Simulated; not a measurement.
## 7 guesses for GaSb2 and where they end

These are results of DFT PBE, scalar-relativistic, plane waves, PAW, not measurements. All cells share a 420 eV cutoff and Γ-centred k meshes spaced at most about 0.3 Å⁻¹ (about 0.25 or finer for metals, 2π included). No spin polarisation in the final relaxations.

Each guess was relaxed in cell and atoms at zero pressure, within the symmetry of its start. Temperature and zero-point effects are left out. Coordination counts Sb atoms around Ga (those within 1.25 times the shortest such distance or 1.15 times the sum of covalent radii; the shortest distance is added where it is long for a bond).

```
guess    made from  start group  V start (Å³/atom)  end group  V end (Å³/atom)  coordination at the end  gap on mesh (eV)  E over the lowest end (meV/atom)
    1   PrSe2 type       P4/nmm               23.0     P4/nmm             26.8                     Ga 5                 0                               148
    2   FeSi2 type       P4/mmm               23.2          ?                ?                        ?                 ?                                 ?
    3   TmSi2 type       P6/mmm               24.2     P6/mmm             26.4         Ga 12 from 3.5 Å                 0                                83
    4   ZnCu2 type        P-3m1               23.8      P-3m1             25.9                     Ga 6                 0                               129
    5   CrTe2 type        P-3m1               26.0      P-3m1             26.3                     Ga 6                 0                                 0
    6  random cell       P6/mmm               27.0     P6/mmm             26.4                     Ga 2                 0                               132
    7     VS2 type     P6_3/mmc               35.0   P6_3/mmc             40.8                     Ga 6                 0                               162
```

Guess 2 as it starts:

```cif
data_structure
_symmetry_space_group_name_H-M 'P 1'
_symmetry_Int_Tables_number 1
_cell_length_a 3.3168
_cell_length_b 3.3168
_cell_length_c 6.3371
_cell_angle_alpha 90.000
_cell_angle_beta 90.000
_cell_angle_gamma 90.000
_cell_volume 69.72
loop_
_atom_site_label
_atom_site_type_symbol
_atom_site_fract_x
_atom_site_fract_y
_atom_site_fract_z
_atom_site_occupancy
Ga1 Ga 0.00000 0.00000 0.00000 1
Sb1 Sb 0.50000 0.50000 0.27000 1
Sb2 Sb 0.50000 0.50000 0.73000 1
```

Question: Predict the end of this guess and its energy over the lowest end.

Answer: It ends in space group P4/mmm (No. 123), with a = 3.167 Å, c = 7.991 Å, 26.7 Å³/atom and no gap. It lies 61 meV/atom over the lowest end, above guess 5 and below guess 3. Counting Sb atoms around Ga, this end has Ga 8 from 3.3 Å and the lowest (guess 5) has Ga 6.

```
Ga Sb
1.0
     3.16730    0.00000    0.00000
     0.00000    3.16730    0.00000
     0.00000    0.00000    7.99146
Ga Sb
1 2
Direct
  0.00000 0.00000 0.00000
  0.50000 0.50000 0.30839
  0.50000 0.50000 0.69161
```

The zero of energy is the elements' standard structures at the same level; no fitted shifts are applied.

Question: Is the lowest end bound against the elements?

Answer: No: its formation energy is +0.04 eV/atom. A positive value: parting into the elements would lower its energy.

The k mesh leaves some 4 meV/atom of noise in the energy of each metallic cell. Weakly bound directions are ill-defined at this level, which has no dispersion term (P-3m1 at 25.9 Å³/atom, P6_3/mmc), and this can change margins and order among such cells. These runs have no spin–orbit coupling, which can matter for Sb. Cells relaxed within their symmetry can be saddle points. A lower structure may well exist outside this small set. Some types were kept out of the candidates beforehand, so the set may lack a known form.

Run times: 7 of the runs behind this (PBE cell relaxation; inputs of 3 to 6 atoms) needed 37 s to 2.7 min of wall time each (median 42 s), on one thread of AMD EPYC 9R45 (Zen 5). Launch command: `dft run input.yaml --threads 1 --pin off --max-ram 2560MiB --backend cpu --events-out ev --progress --plain --runs-dir out`. The hosts were shared with other jobs. The program was a development build.
